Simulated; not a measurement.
Input and output of a single-point calculation on CdTe in the wurtzite structure (a plane-wave code, r2SCAN). The cell was relaxed with r2SCAN and then strained (epitaxial +2.0 % in the xy plane, free normal strain -1.57 %), with the atoms relaxed again with r2SCAN; k points keep the names of the unstrained zone.

input.yaml:
```yaml
crystal:
  lattice:
    - [4.7267905563, 0.0, 0.0]
    - [-2.3633952782, 4.0935207001, 0.0]
    - [0.0, 0.0, 7.4773273238]
  atoms:
    - { symbol: Cd, position: [0.3333333333, 0.6666666667, -0.003249128] }
    - { symbol: Cd, position: [0.6666666667, 0.3333333333, 0.496750872] }
    - { symbol: Te, position: [0.3333333333, 0.6666666667, 0.378249128] }
    - { symbol: Te, position: [0.6666666667, 0.3333333333, 0.878249128] }
kpoints:
  mp_grid: { grid: [6, 6, 4] }
  band_path:
    path:
      - [0.0, 0.0, 0.0]
      - [0.5, 0.0, 0.0]
      - [0.3333333333, 0.3333333333, 0.0]
      - [0.0, 0.0, 0.5]
      - [0.5, 0.0, 0.5]
      - [0.3333333333, 0.3333333333, 0.5]
    npoints: 1
hamiltonian:
  xc: r2scan
scf:
  occupations: { method: fixed }
  n_extra_bands: 5
output:
  forces: true
  stress: true
  eigenvalues: true
  write_density: true
  write_potential: true
  elf: true
  volumetric_format: npy
```

Command: `dft run input.yaml --threads 2 --pin off --max-ram 29491MiB --backend cpu --events-out ev --progress --plain --runs-dir out`.

Question: It took 10 s on 2 threads of AMD EPYC 7R13 Processor (Zen 3), with other jobs on the host, load about 0.8 per core. What peak of host memory did it reach?

Answer: About 0.74 GiB.

What the program printed (shortened):
```
scf.n_extra_bands = 5 over 36 filled bands (N_el = 72.0): the run solves 41 bands
Pseudopotential: Cd, paw, valence charge 20, recommended cutoff 500 eV (meta_gga)
Pseudopotential: Te, paw, valence charge 16, recommended cutoff 500 eV (meta_gga)
Functional definition: r2SCAN
  parameter k0 = 0.174
  parameter k1 = 0.065
  parameter a1 = 4.9479
  exchange = r2scan_x(k0 = k0, k1 = k1, a1 = a1)
  correlation = r2scan_c
Crystal: 4 atoms, lattice volume = 144.680 Å³
Basis set: ecut = 500 eV, 3681 PW (Γ)
Symmetry: 12 space group operations
Space group: P63mc (ITA 186)
k-points: 21 of 144 (time reversal used)
preconditioner: auto → Resta (q_TF=auto, 2.429 Å⁻¹)  ε∞=3.9  [insulator: Δε(μ)=1.056 eV  ℏωp=18.5 eV]
NSCF: frozen V_eff on 6 k-points
Free energy (F): -30528.240980 eV
Fermi energy:    6.425968 eV
--- Per-component energies (eV) ---
  E_band       = -1703.666127
  E_kinetic    = 1369.569420
  E_local      = -11135.280444
  E_nonlocal   = -551.215223
  E_hartree    = 5592.983558
  E_xc         = -565.808770
  E_vxc        = -713.644783
  E_paw        = -17586.285993
  E_vpaw       = -1907.474096
  E_vtau       = 48.411310
  E_ewald      = -7651.643634
  E_core_change = -0.559830
--- Forces (eV/Å), atoms counted from 1 ---
  atom   1  Cd      0.00000      0.00000      0.00171
  atom   2  Cd      0.00000      0.00000      0.00171
  atom   3  Te      0.00000      0.00000    -0.00172
  atom   4  Te      0.00000      0.00000    -0.00172
--- Stress (GPa, compression-positive) ---
       -1.385109       0.000000       0.000000
        0.000000      -1.385109       0.000000
        0.000000       0.000000       0.001709
  P = ⅓ Tr σ = -0.9228 GPa (-9.228 kbar)
--- Band table (eV; the first three rows and the last of 21) ---
  k-point 0: bands = […, 2.3055, 5.5647, 5.5647, 6.3390, 6.3390, 6.4260, 7.5287, 8.1233, 11.2823, 11.2823, …]
  k-point 1: bands = […, 2.7824, 5.3404, 5.6672, 5.6672, 6.2129, 6.2129, 8.2767, 8.3904, 11.3832, 11.3832, …]
  k-point 2: bands = […, 3.9277, 3.9277, 5.9284, 5.9284, 5.9284, 5.9284, 8.6182, 8.6182, 11.7116, 11.7116, …]
  k-point 20: bands = […, 2.3491, 2.3491, 4.0988, 4.0988, 5.4416, 5.4416, 9.7870, 9.7870, 11.9050, 11.9050, …]
```

The rows of the band table are 0: (0, 0, 0) = Γ, 1: (0, 0, 1/4), 2: (0, 0, -1/2) = A, 20: (1/3, 1/3, -1/2) = H.

The file bands.tsv (bands near the Fermi energy, numbered from 0, rounded):
```tsv
# k_distance	band_31	band_32	band_33	band_34	band_35	band_36	band_37	band_38	band_39
# fermi_ev = 6.425968
# [0, 0, 0] at k_distance = 0.000000
# [0.5, 0, 0] at k_distance = 0.767455
# [0.3333333333, 0.3333333333, 0] at k_distance = 1.210545
# [0, 0, 0.5] at k_distance = 2.191280
# [0.5, 0, 0.5] at k_distance = 2.958735
# [0.3333333333, 0.3333333333, 0.5] at k_distance = 3.401826
# levels_relative_to = fermi_ev
0.000	-0.861	-0.861	-0.087	-0.087	0.000	1.103	1.697	4.856	4.856
0.767	-3.557	-2.501	-1.834	-1.279	-0.777	2.610	3.027	4.508	5.615
1.211	-3.754	-2.869	-1.798	-1.798	-1.628	3.822	4.361	4.361	6.606
2.191	-2.498	-0.498	-0.498	-0.498	-0.498	2.192	2.192	5.286	5.286
2.959	-4.132	-1.358	-1.358	-1.226	-1.226	2.629	2.629	4.192	4.192
3.402	-4.077	-2.327	-2.327	-0.984	-0.984	3.361	3.361	5.479	5.479
```
In order the rows are Γ, M, K, A, L, H.

Planar averages along the third cell vector, from rho_z.tsv and v_z.tsv (valence density with its augmentation; electrostatic potential energy of an electron, of which only differences have a meaning):

| z (Å) | ρ (e/Å³) | v_es (eV) |
| --- | --- | --- |
| 0.00 | 1.179 | 2.71 |
| 0.37 | 0.619 | 5.44 |
| 0.62 | 0.246 | 7.15 |
| 1.00 | 0.070 | 9.60 |
| 1.25 | 0.055 | 10.34 |
| 1.62 | 0.074 | 10.18 |
| 1.87 | 0.110 | 8.91 |
| 2.24 | 0.261 | 6.83 |
| 2.62 | 0.705 | 7.55 |
| 2.87 | 0.877 | 6.93 |
| 3.24 | 0.878 | 3.11 |
| 3.49 | 1.077 | 1.76 |
| 3.86 | 1.064 | 3.68 |
| 4.11 | 0.619 | 5.44 |
| 4.49 | 0.149 | 8.04 |
| 4.74 | 0.070 | 9.60 |
| 5.11 | 0.057 | 10.46 |
| 5.48 | 0.089 | 9.70 |
| 5.73 | 0.136 | 7.97 |
| 6.11 | 0.388 | 6.88 |
| 6.36 | 0.705 | 7.55 |
| 6.73 | 0.875 | 5.80 |
| 6.98 | 0.878 | 3.11 |
| 7.35 | 1.174 | 1.98 |

The r2SCAN gap is direct at Γ: 1.10 eV. Edges are sought over the mesh and the listed points. With the atoms held, the mean pressure is -0.92 GPa (compression positive).

No spin polarisation and no zero-point or thermal motion; the cell was built from a prototype and may be hypothetical.

No spin-orbit coupling is included; it can move band edges with weight on the heavy atoms by tenths of an eV.
